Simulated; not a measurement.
Theory: DFT PBE, scalar-relativistic, plane waves, PAW. Several structures of Si₂Br₃ were relaxed, and the powder pattern of one of them was computed from 10° to 70° in 2θ (λ = 1.5406 Å; lines under 1 % are left out).

Cu Kα1 powder pattern (kinematic, no thermal factors).
```csv
2θ (°),relative intensity
11.89,60
19.28,16
22.71,100
23.92,43
30.91,1
33.72,96
35.88,23
39.13,2
41.05,21
41.35,56
41.77,58
48.97,5
52.60,2
54.13,18
54.38,25
60.31,17
60.78,15
61.72,5
65.53,28
65.83,15
65.98,7
```

Task: Which structure gives it?
A.

Space group P321 (No. 150). a = 6.478 Å, b = 6.478 Å, c = 4.584 Å, α = 90.00°, β = 90.00°, γ = 120.00°
```
atom  site  symmetry       x       y       z
  Si    2d       3.. 0.3333  0.6667  0.3068
  Br    3e       .2. 0.3404  0.3404  0.0000
```

B.

Space group R-3m:H (No. 166). a = 4.265 Å, b = 4.265 Å, c = 29.527 Å, α = 90.00°, β = 90.00°, γ = 120.00°
```csv
atom,site,symmetry,x,y,z
Si,6c,3m,0.6667,0.3333,0.7230
Br,3a,-3m,0.0000,0.0000,0.0000
Br,6c,3m,0.3333,0.6667,0.9008
```

C.

Space group P-3m1 (No. 164). a = 4.265 Å, b = 4.265 Å, c = 9.808 Å, α = 90.00°, β = 90.00°, γ = 120.00°
```json
{"atom": "Si", "site": "2d", "symmetry": "3m.", "x": "0.3333", "y": "0.6667", "z": "0.1697"}
{"atom": "Br", "site": "1a", "symmetry": "-3m.", "x": "0.0000", "y": "0.0000", "z": "0.0000"}
{"atom": "Br", "site": "2d", "symmetry": "3m.", "x": "0.3333", "y": "0.6667", "z": "0.7013"}
```

D.

Space group P6/mmm (No. 191). a = 5.312 Å, b = 5.312 Å, c = 7.434 Å, α = 90.00°, β = 90.00°, γ = 120.00°
```
atom  site  symmetry       x       y       z
  Si    2e       6mm  0.0000  0.0000  0.6547
  Br    2d      -6m2  0.3333  0.6667  0.5000
  Br    1a     6/mmm  0.0000  0.0000  0.0000
```

Result: D. Its strongest line, at 2θ = 22.71°, has d = λ/(2 sin θ) = 3.912 Å and is the (1 0 1) reflection of the conventional P6/mmm cell with a = 5.312 Å, c = 7.434 Å. The others have their strongest lines at 33.9° (A); 28.5° (B); 30.3° (C).

The cells needn't be stable.
